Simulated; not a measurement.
Method: DFT PBE, scalar-relativistic, plane waves, PAW. All cells share a 420 eV cutoff and Γ-centred k meshes spaced at most about 0.3 Å⁻¹ (about 0.25 or finer for metals, 2π included). No spin polarisation.

Temperature and zero-point effects are left out.

Two relaxed structures of B3N2:

1.

```xyz
5
Lattice="3.3362 0.0000 0.0000 -1.6681 2.8892 0.0000 0.0000 0.0000 9.2019" Properties=species:S:1:pos:R:3 pbc="T T T"
B     1.6681    0.0000    0.0000
B    -0.8340    1.4446    0.0000
B     0.8340    1.4446    0.0000
N     0.0000    0.0000    4.0500
N     0.0000    0.0000    5.1519
```

2.

```xyz
5
Lattice="1.9832 1.1450 4.1524 -1.9832 1.1450 4.1524 0.0000 -2.2901 4.1524" Properties=species:S:1:pos:R:3 pbc="T T T"
B    -0.5494   -1.3384    4.1524
B     1.4338    0.1934    4.1524
B    -0.8844    1.1450    4.1524
N     0.0000    0.0000    4.1532
N     0.0000    0.0000    8.3041
```

Question: Which would you expect to be lower, and how large is the difference?

Answer: Cell 2 is lower, by 0.84 eV/atom. Cell 1 has space group P6/mmm (No. 191), 17.7 Å³/atom and no gap on its mesh; cell 2 has space group R32 (No. 155), 11.3 Å³/atom and no gap. Counting N atoms around B (those within 1.25 times the shortest such distance or 1.15 times the sum of covalent radii, 1.27 where that leaves under three; a plus sign parts nearer from farther groups; the shortest distance is added where it exceeds 1.18 times the sum of covalent radii), cell 1 has B 4+8 from 4.4 Å and cell 2 has B 2. Cell 1 holds B–B nets (shortest 1.67 Å) and N–N pairs as short as in free N₂ molecules (shortest 1.10 Å); cell 2 holds B–B units of three or more atoms (shortest 1.90 Å). In cell 1, B is surrounded by 4 B at 1.67 Å; N is surrounded by 1 N at 1.10 Å. In cell 2, B is surrounded by 2 N at 1.45 Å and 2 B at 1.90 Å; N is surrounded by 3 B at 1.45 Å. Both come from invented guesses. The lowest form computed isn't among them: it has space group P-3m1 (No. 164), 13.2 Å³/atom and lies 26 meV/atom below the best shown.

Weakly bound directions are ill-defined at this level, which has no dispersion term (P6/mmm, R32), and this can change margins and order among such cells. In P6/mmm, R32 an odd number of electrons in the primitive cell allows no gap without spin; a larger cell or a magnetic state could open one. Cells relaxed within their symmetry can be saddle points. Some types were kept out of the candidates beforehand, so the set may lack a known form.
